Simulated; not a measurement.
All numbers below come from an electronic-structure code, DFT PBE, scalar-relativistic, plane waves, PAW. Settings: cutoff 420 eV, Γ-centred meshes spaced at most about 0.3 Å⁻¹, and about 0.25 Å⁻¹ or finer for metals (2π included), Gaussian smearing. Spin is collinear in cells that carry moments; the others ran without spin or lost their moments.

These are static total energies at zero pressure.

Two forms of Cd₂CuO₃ were relaxed alike.

A. (no moments)

```yaml
crystal:
  lattice:
    - [-1.61330, 1.90406, 6.13023]
    - [1.61330, -1.90406, 6.13023]
    - [1.61330, 1.90406, -6.13023]
  atoms:
    - { symbol: Cd, position: [0.65241, 0.65241, 0.00000] }
    - { symbol: Cd, position: [0.34759, 0.34759, 0.00000] }
    - { symbol: Cu, position: [0.00000, 0.00000, 0.00000] }
    - { symbol: O, position: [0.15981, 0.15981, 0.00000] }
    - { symbol: O, position: [0.84019, 0.84019, 0.00000] }
    - { symbol: O, position: [0.50000, 0.00000, 0.50000] }
```

B. (parallel moments up to 0.6 μB)

```yaml
crystal:
  lattice:
    - [-1.60110, 2.37917, 4.84668]
    - [1.60110, -2.37917, 4.84668]
    - [1.60110, 2.37917, -4.84668]
  atoms:
    - { symbol: Cd, position: [0.33263, 0.33263, 0.00000] }
    - { symbol: Cd, position: [0.66737, 0.66737, 0.00000] }
    - { symbol: Cu, position: [0.00000, 0.00000, 0.00000] }
    - { symbol: O, position: [0.50000, 0.00000, 0.50000] }
    - { symbol: O, position: [0.14693, 0.64693, 0.50000] }
    - { symbol: O, position: [0.85307, 0.35307, 0.50000] }
```

Question: Which is lower in energy, and by how much?

Answer: A is lower, by 39 meV/atom. A has space group Immm (No. 71), 12.6 Å³/atom and no gap on its mesh; B has Cd and Cu ordered on rock salt sites, space group Immm (No. 71), 12.3 Å³/atom and no gap. Counting O atoms around Cd and Cu (those within 1.25 times the shortest such distance or 1.15 times the sum of covalent radii; a plus sign parts nearer from farther groups), A has Cd 7, Cu 4 and B has Cd 6, Cu 4+2. Their magnetic states differ too. In A, around Cd lie 1 O at 2.30 Å and 6 O at 2.47–2.50 Å; Cu is surrounded by 4 O at 1.90–1.96 Å; O on a site of symmetry mm2 has 1 Cu at 1.96 Å, 1 Cd at 2.30 Å and 4 Cd at 2.50 Å; 1 more site not described. In B, Cd is surrounded by 6 O at 2.28–2.41 Å; Cu has 4 O at 2.14 Å and 2 O at 2.38 Å; around O on a site of symmetry mmm lie 4 Cd at 2.28 Å and 2 Cu at 2.38 Å; 1 more site not described. Both come from invented guesses. The lowest form computed isn't among them: it has space group Cm (No. 8), 13.0 Å³/atom and lies 12 meV/atom below the best shown.

In such compounds of Cu a zero gap at this level may well be an artefact, since no Hubbard U is applied. In Immm at 12.6 Å³/atom an odd number of electrons in the primitive cell allows no gap without spin; a larger cell or a magnetic state could open one. A magnetic state wasn't ruled out in cells without spin, among them Immm at 12.6 Å³/atom. The magnetic state reached may not be the lowest. Cells relaxed within their symmetry can be saddle points. Some structure types and database cells were kept out of the candidates from the start, so a known form may be missing.
